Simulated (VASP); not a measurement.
# CdO (P6_3mc) in VASP: further runs

The runs below take CdO through relaxation of cell and atoms, with PBEsol.

Program: VASP 6.6.1. These are calculated values, not measurements. Logs are shortened: lines on timing, memory, paths and dates and some standing lists are left out, and cuts for length are marked.

## (1) Starting point

The structure is hexagonal, space group P6_3mc (No. 186). Conventional cell: a = 3.621 Å, b = 3.621 Å, c = 5.801 Å, α = 90.00°, β = 90.00°, γ = 120.00°. Cd (site symmetry 3m) is surrounded by 4 O at 2.20 to 2.21 Å. O (site symmetry 3m) has 4 Cd at 2.20 to 2.21 Å as nearest neighbours.

The cell was built by a generator and needn't be a form met in nature.

## (2) Relaxation of cell and atoms, PBEsol

INCAR reads:

```
SYSTEM = CdO
PREC     = Accurate       ! precision mode
ENCUT    = 600            ! plane-wave cutoff, eV
EDIFF    = 1E-6           ! SCF threshold, eV
ISMEAR   = 0              ! smearing method
SIGMA    = 0.03           ! smearing width, eV
LREAL    = .False.        ! projectors in reciprocal space
LASPH    = .True.         ! aspherical terms in the spheres
NELM     = 80             ! most SCF steps
ALGO     = Normal         ! electronic algorithm
ISIF     = 3              ! what is computed and relaxed
LWAVE    = .False.        ! write WAVECAR
LCHARG   = .False.        ! write CHGCAR
GGA      = PS             ! functional
IBRION   = 2              ! ionic algorithm
NSW      = 90             ! ionic steps
EDIFFG   = -0.01          ! ionic threshold
```

KPOINTS reads:

```
regular mesh
0
Gamma
  9 9 5
  0 0 0
```

POSCAR reads:

```
CdO
1.0
    3.6209930700      0.0000000000      0.0000000000
   -1.8104965300      3.1358719800      0.0000000000
    0.0000000000      0.0000000000      5.8011848000
Cd O
2 2
Direct
    0.3333333300      0.6666666700      0.5000000000
    0.6666666700      0.3333333300      0.0000000000
    0.6666666700      0.3333333300      0.3790100000
    0.3333333300      0.6666666700      0.8790100000
```

Potentials or basis: VASP PAW PBE potentials, release 64 (Cd, O).

Run with:

```sh
$ cat potpaw_PBE.64/Cd/POTCAR potpaw_PBE.64/O/POTCAR > POTCAR
$ mpirun -np 1 vasp_std > vasp.out
```

OUTCAR:

```text
SYSTEM = CdO
   PREC = Accurate
   ENCUT = 600
   EDIFF = 1E-6
   ISMEAR = 0
   LREAL = .False.
   LASPH = .True.
   NELM = 80
   ISIF = 3
   GGA = PS
   IBRION = 2
   NSW = 90
   EDIFFG = -0.01

 ion  position               nearest neighbor table
   1  0.333  0.667  0.500-   4 2.20   3 2.21   3 2.21   3 2.21   2 3.58   2 3.58   2 3.58   2 3.58
                             2 3.58   2 3.58
   2  0.667  0.333  0.000-   3 2.20   4 2.21   4 2.21   4 2.21   1 3.58   1 3.58   1 3.58   1 3.58
                             1 3.58   1 3.58
   3  0.667  0.333  0.379-   2 2.20   1 2.21   1 2.21   1 2.21
   4  0.333  0.667  0.879-   1 2.20   2 2.21   2 2.21   2 2.21

  LATTYP: Found a hexagonal cell.
 ALAT       =     3.6209930700
 C/A-ratio  =     1.6020977361

  Lattice vectors:

 A1 = (   3.6209930700,   0.0000000000,   0.0000000000)
 A2 = (  -1.8104965300,   3.1358719800,   0.0000000000)
 A3 = (   0.0000000000,   0.0000000000,   5.8011848000)

Analysis of symmetry for initial positions (statically):
=====================================================================
 Subroutine PRICEL returns:
 Original cell was already a primitive cell.

 Routine SETGRP: Setting up the symmetry group for a
 hexagonal supercell.

 Subroutine GETGRP returns: Found 12 space group operations
 (whereof  6 operations were pure point group operations)
 out of a pool of 24 trial point group operations.

The static configuration has the point symmetry C_3v.
 The point group associated with its full space group is C_6v.

Analysis of symmetry for dynamics (positions and initial velocities):
=====================================================================
 Subroutine PRICEL returns:
 Original cell was already a primitive cell.

 Routine SETGRP: Setting up the symmetry group for a
 hexagonal supercell.

 Subroutine GETGRP returns: Found 12 space group operations
 (whereof  6 operations were pure point group operations)
 out of a pool of 24 trial point group operations.

The dynamic configuration has the point symmetry C_3v.
 The point group associated with its full space group is C_6v.

 Subroutine INISYM returns: Found 12 space group operations
 (whereof  6 operations are pure point group operations),
 and found     1 'primitive' translations

----------------------------------------------------------------------------------------

                                     Primitive cell

  volume of cell :      65.8723

  direct lattice vectors                    reciprocal lattice vectors
     3.620993070  0.000000000  0.000000000     0.276167333  0.159445284  0.000000000
    -1.810496530  3.135871980  0.000000000     0.000000000  0.318890569  0.000000000
     0.000000000  0.000000000  5.801184800     0.000000000  0.000000000  0.172378580

  length of vectors
     3.620993070  3.620993063  5.801184800     0.318890568  0.318890569  0.172378580

  position of ions in fractional coordinates (direct lattice)
     0.333333330  0.666666670  0.500000000
     0.666666670  0.333333330  0.000000000
     0.666666670  0.333333330  0.379010000
     0.333333330  0.666666670  0.879010000

  ion indices of the primitive-cell ions
   primitive index   ion index
                 1           1
                 2           2
                 3           3
                 4           4

----------------------------------------------------------------------------------------

 KPOINTS: regular mesh

Automatic generation of k-mesh.
 Grid dimensions read from file:
 generate k-points for:    9    9    5

 Generating k-lattice:

  Cartesian coordinates                     Fractional coordinates (reciprocal lattice)
     0.030685259  0.017716143  0.000000000     0.111111111 -0.000000000  0.000000000
     0.000000000  0.035432285  0.000000000     0.000000000  0.111111111  0.000000000
     0.000000000  0.000000000  0.034475716     0.000000000  0.000000000  0.200000000

  Length of vectors
     0.035432285  0.035432285  0.034475716

  Shift w.r.t. Gamma in fractional coordinates (k-lattice)
     0.000000000  0.000000000  0.000000000

 Subroutine IBZKPT returns following result:
 ===========================================

 Found     36 irreducible k-points:

 Following reciprocal coordinates:
            Coordinates               Weight
  0.000000  0.000000  0.000000      1.000000
  0.111111  0.000000  0.000000      6.000000
  0.222222  0.000000  0.000000      6.000000
  0.333333  0.000000  0.000000      6.000000
  0.444444  0.000000  0.000000      6.000000
  0.111111  0.111111  0.000000      6.000000
[... 16 lines left out ...]
  0.333333  0.222222  0.200000     24.000000
  0.333333  0.333333  0.200000      4.000000
 [... further k-points ...]
   k-points           NKPTS =     36   k-points in BZ     NKDIM =     36   number of bands    NBANDS=     22
   number of dos      NEDOS =    301   number of ions     NIONS =      4
   total plane-waves  NPLWV =  43200
   dimension x,y,z NGX =    30 NGY =   30 NGZ =   48
   dimension x,y,z NGXF=    60 NGYF=   60 NGZF=   96
   ions per type =               2   2
   NGX,Y,Z   is equivalent  to a cutoff of  13.77, 13.77, 13.76 a.u.
   NGXF,Y,Z  is equivalent  to a cutoff of  27.55, 27.55, 27.51 a.u.
 SYSTEM =  CdO
   PREC   = accura    normal or accurate (medium, high low for compatibility)
   ISTART =      0    job   : 0-new  1-cont  2-samecut
   ICHARG =      2    charge: 1-file 2-atom 10-const
   ISPIN  =      1    spin polarized calculation?
   LNONCOLLINEAR =      F non collinear calculations
   LSORBIT =      F    spin-orbit coupling
   LASPH  =      T    aspherical Exc in radial PAW
   ENCUT  =  600.0 eV  44.10 Ry    6.64 a.u.   7.23  7.23 11.59*2*pi/ulx,y,z
   NELM   =     80;   NELMIN=  2; NELMDL= -5     # of ELM steps
   EDIFF  = 0.1E-05   stopping-criterion for ELM
   LREAL  =      F    real-space projection
   EDIFFG = -.1E-01   stopping-criterion for IOM
   NSW    =     90    number of steps for IOM
   IBRION =      2    ionic relax: 0-MD 1-quasi-New 2-CG
   NFREE  =      1    steps in history (QN), initial steepest desc. (CG)
   ISIF   =      3    stress and relaxation
   ISYM   =      2    0-nonsym 1-usesym 2-fastsym
   POTIM  = 0.5000    time-step for ionic-motion
   TEBEG  =    0.0;   TEEND  =   0.0 temperature during run
   PSTRESS=    0.0 pullay stress
   NELECT =      36.0000    total number of electrons
   NUPDOWN=      -1.0000    fix difference up-down
   EMIN   =  10.00;   EMAX   =-10.00  energy-range for DOS
   EFERMI =   0.00;   METHOD = LEGACY
   ISMEAR =     0;   SIGMA  =   0.03  broadening in eV -4-tet -1-fermi 0-gaus
   EFERMI_NEDOS =   21; number of points for ismear=-14 and -15
   IALGO  =     38    algorithm
   IMIX   =      4    mixing-type and parameters
     AMIX     =   0.40;   BMIX     =  1.00
     AMIX_MAG =   1.60;   BMIX_MAG =  1.00
  volume/ion in A,a.u.               =      16.47       111.13
  Fermi-wavevector in a.u.,A,eV,Ry     =   1.338468  2.529338 24.374802  1.791497
  Thomas-Fermi vector in A             =   2.466936
   LORBIT       =      0    0 simple, 1 ext, 2 COOP (PROOUT), +10 PAW based schemes
   GGA     = PS    functional components
   LHFCALC =     F    Hartree Fock is set to
   AEXX    =    0.0000 exact exchange contribution
   IVDW    =     0    specifies the selected vdW correction
   LEPSILON=     F    determine dielectric tensor
   LRPA    =     F    only Hartree local field effects (RPA)
 conjugate gradient relaxation of ions
 non-spin polarized calculation
 Gauss-broadening in eV      SIGMA  =   0.03
  energy-cutoff  :      600.00
  volume of cell :       65.87
 maximum number of plane-waves:      2214
 NGX is ok and might be reduce to    30
   NGX = 15   NGY = 15   NGZ = 23

--------------------------------------- Ionic step        1  -------------------------------------------

 number of electron      35.9999991 magnetization

 Free energy of the ion-electron system (eV)
  ---------------------------------------------------
  ext. energy  EPLUGINS =         0.00000000
  ---------------------------------------------------
  free energy    TOTEN  =       -16.78491089 eV

  energy without entropy =      -16.78482465  energy(sigma->0) =      -16.78486777

------------------------ aborting loop because EDIFF is reached ----------------------------------------

  FORCE on cell =-STRESS in cart. coord.  units (eV):
  Direction    XX          YY          ZZ          XY          YZ          ZX
  --------------------------------------------------------------------------------------
  -------------------------------------------------------------------------------------
  Total       -0.4859113     -0.4859113     -0.3194247     -0.0000000     -0.0000000      0.0000000
  in kB      -11.8185673    -11.8185673     -7.7692016     -0.0000000     -0.0000000      0.0000000
  external PRESSURE =     -10.4687787 kB  Pullay stress =       0.0000000 kB
[... 95 lines left out ...]
  FREE ENERGIE OF THE ION-ELECTRON SYSTEM (eV)
  ---------------------------------------------------
  free  energy   TOTEN  =       -16.7881020070 eV

  energy  without entropy=      -16.7880162043  energy(sigma->0) =      -16.78805911

[... ionic steps 4 to 13 ...]

--------------------------------------- Ionic step       14  -------------------------------------------

 number of electron      35.9999999 magnetization

------------------------ aborting loop because EDIFF is reached ----------------------------------------

  FORCE on cell =-STRESS in cart. coord.  units (eV):
  Direction    XX          YY          ZZ          XY          YZ          ZX
  --------------------------------------------------------------------------------------
  -------------------------------------------------------------------------------------
  Total        0.0576769      0.0576769      0.0166783      0.0000000      0.0000000      0.0000000
  in kB        1.4218074      1.4218074      0.4111409      0.0000000      0.0000000      0.0000000
  external PRESSURE =       1.0849186 kB  Pullay stress =       0.0000000 kB
[... 61 lines left out ...]
  energy  without entropy=      -16.7912133267  energy(sigma->0) =      -16.79125644

--------------------------------------- Ionic step       16  -------------------------------------------

 number of electron      35.9999999 magnetization

 Free energy of the ion-electron system (eV)
  ---------------------------------------------------
  ext. energy  EPLUGINS =         0.00000000
  ---------------------------------------------------
  free energy    TOTEN  =       -16.79133192 eV

  energy without entropy =      -16.79124569  energy(sigma->0) =      -16.79128881

 E-fermi :   0.2656     XC(G=0): -10.4471

 val. band max:        0.2653859793   @ k =   0.0000   0.0000   0.0000
 cond. band min:       0.9796429384   @ k =   0.0000   0.0000   0.2000
 fundamental gap:      0.7142569591
 Fermi energy:         0.2655956534

 k-point     1 :       0.0000    0.0000    0.0000
  band No.  band energies     occupation
      1     -16.5862      2.00000
      2     -16.2802      2.00000
      3      -6.7380      2.00000
      4      -6.7380      2.00000
      5      -6.6234      2.00000
      6      -6.5751      2.00000
[... 574 lines left out ...]
      6      -6.0236      2.00000
[... 14 lines left out ...]
     21       7.0506      0.00000
     22       7.5694      0.00000

 [... further k-points ...]
[... 5 lines left out ...]
  --------------------------------------------------------------------------------------
  -------------------------------------------------------------------------------------
  Total        0.0164505      0.0164505      0.0127262      0.0000000      0.0000000      0.0000000
  in kB        0.4052416      0.4052416      0.3134962      0.0000000      0.0000000      0.0000000
  external PRESSURE =       0.3746598 kB  Pullay stress =       0.0000000 kB
[... 19 lines left out ...]
  FREE ENERGIE OF THE ION-ELECTRON SYSTEM (eV)
  ---------------------------------------------------
  free  energy   TOTEN  =       -16.7913319233 eV

  energy  without entropy=      -16.7912456906  energy(sigma->0) =      -16.79128881

 reached required accuracy - stopping structural energy minimisation
```

Run time: 6.8 min. Hardware: 1 thread of Intel Xeon Platinum 8259CL at 2.50GHz (Skylake/Cascade Lake), shared host; peak memory 0.24 GiB.

Results:

```yaml
Free_energy: -16.7913 eV
Relaxed_volume: 16.26 Å³/atom
Relaxed_cell: a = 3.636 Å, b = 3.636 Å, c = 5.681 Å, α = 90.00°, β = 90.00°, γ = 120.00°
Space_group_after_relaxing_to_0.05_Å: P6_3mc (No. 186)
Energy_gained_by_relaxing: 1.6 meV/atom
Ionic_steps: 16
Pressure_after_relaxing: 0.0 GPa
Band_gap_on_the_k_mesh: none (metal or under the smearing width)
```

The path:
```
step  energy change (eV)  largest force (eV/Å)  pressure (GPa)  volume (Å³)
   1              0.0000                0.0895           -1.05        65.87
   2             -0.0028                0.0263            0.56        64.85
   3             -0.0032                0.0437            0.11        65.12
   4             -0.0032                0.0447            0.08        65.14
   5             -0.0036                0.0307            0.02        65.16
   6             -0.0045                0.0087           -0.11        65.24
   7             -0.0039                0.0790           -0.42        65.40
   8             -0.0046                0.0315           -0.26        65.29
   9             -0.0048                0.0303           -0.19        65.28
  10             -0.0053                0.0263           -0.17        65.23
  11             -0.0060                0.0177           -0.04        65.13
  12             -0.0063                0.0038            0.20        64.92
  13             -0.0064                0.0029            0.16        64.98
  14             -0.0064                0.0043            0.11        64.99
  15             -0.0064                0.0035            0.12        64.99
  16             -0.0064                0.0001            0.04        65.04
```

Final structure:
```
Cd O
1.0
     3.63599    0.00000    0.00000
    -1.81800    3.14886    0.00000
     0.00000    0.00000    5.68067
Cd O
2 2
Direct
  0.33333 0.66667 0.49462
  0.66667 0.33333 0.99462
  0.66667 0.33333 0.38439
  0.33333 0.66667 0.88439
```

Caveat: the PAW data sets were made with another functional, which shifts forces and pressure a little.

## (3) Relaxation of cell and atoms, PBEsol

This run uses another cell than the first one, of 16.26 Å³/atom, 0.987 times its volume.

Changes to INCAR since step 2:

```diff
@@ -3,3 +3,3 @@
 ENCUT    = 600            ! plane-wave cutoff, eV
-EDIFF    = 1E-6           ! SCF threshold, eV
+EDIFF    = 1E-7           ! SCF threshold, eV
 ISMEAR   = 0              ! smearing method
@@ -16,2 +16,2 @@
 NSW      = 90             ! ionic steps
-EDIFFG   = -0.01          ! ionic threshold
+EDIFFG   = -0.005         ! ionic threshold
```

KPOINTS is that of step 2.

POSCAR reads:

```
CdO                                     
1.0
    3.6359937006      0.0000000000     -0.0000000000
   -1.8179968453      3.1488629071      0.0000000000
   -0.0000000000     -0.0000000000      5.6806667725
  Cd              O             
     2     2
Direct
     0.3333333300000021    0.6666666699999979    0.4946245303452444
     0.6666666699999979    0.3333333300000021    0.9946245303452443
     0.6666666699999979    0.3333333300000021    0.3843854696547566
     0.3333333300000021    0.6666666699999979    0.8843854696547566
```

Potentials or basis: VASP PAW PBE potentials, release 64 (Cd, O).

Run with:

```sh
$ cat potpaw_PBE.64/Cd/POTCAR potpaw_PBE.64/O/POTCAR > POTCAR
$ mpirun -np 1 vasp_std > vasp.out
```

Run time: 89 s. Hardware: 1 thread of Intel Xeon Platinum 8259CL at 2.50GHz (Skylake/Cascade Lake), shared host; peak memory 0.23 GiB.

It converged, with:

| Item | Value |
| --- | --- |
| Free energy | -16.7900 eV |
| Relaxed volume | 16.27 Å³/atom |
| Relaxed cell | a = 3.637 Å, b = 3.637 Å, c = 5.682 Å, α = 90.00°, β = 90.00°, γ = 120.00° |
| Space group after relaxing (to 0.05 Å) | P6_3mc (No. 186) |
| Energy gained by relaxing | 0.0 meV/atom |
| Ionic steps | 2 |
| Pressure after relaxing | 0.0 GPa |
| Band gap on the k mesh | none (metal or under the smearing width) |

Final structure:
```
Cd O
1.0
     3.63692    0.00000    0.00000
    -1.81846    3.14967    0.00000
     0.00000    0.00000    5.68184
Cd O
2 2
Cartesian
  0.0000 2.0998 2.8104
  1.8185 1.0499 5.6513
  1.8185 1.0499 2.1840
  0.0000 2.0998 5.0249
```

Levels at points of the mesh, in eV from the Fermi level:
| k point | band 14 | band 15 | band 16 | band 17 | band 18 | band 19 | band 20 | band 21 | band 22 |
| --- | --- | --- | --- | --- | --- | --- | --- | --- | --- |
| (0.00, 0.00, 0.00) | -0.66 | -0.66 | -0.31 | -0.11 | 0.00 | 0.00 | 3.95 | 6.65 | 11.58 |

Caveat: the PAW data sets were made with another functional, which shifts forces and pressure a little.
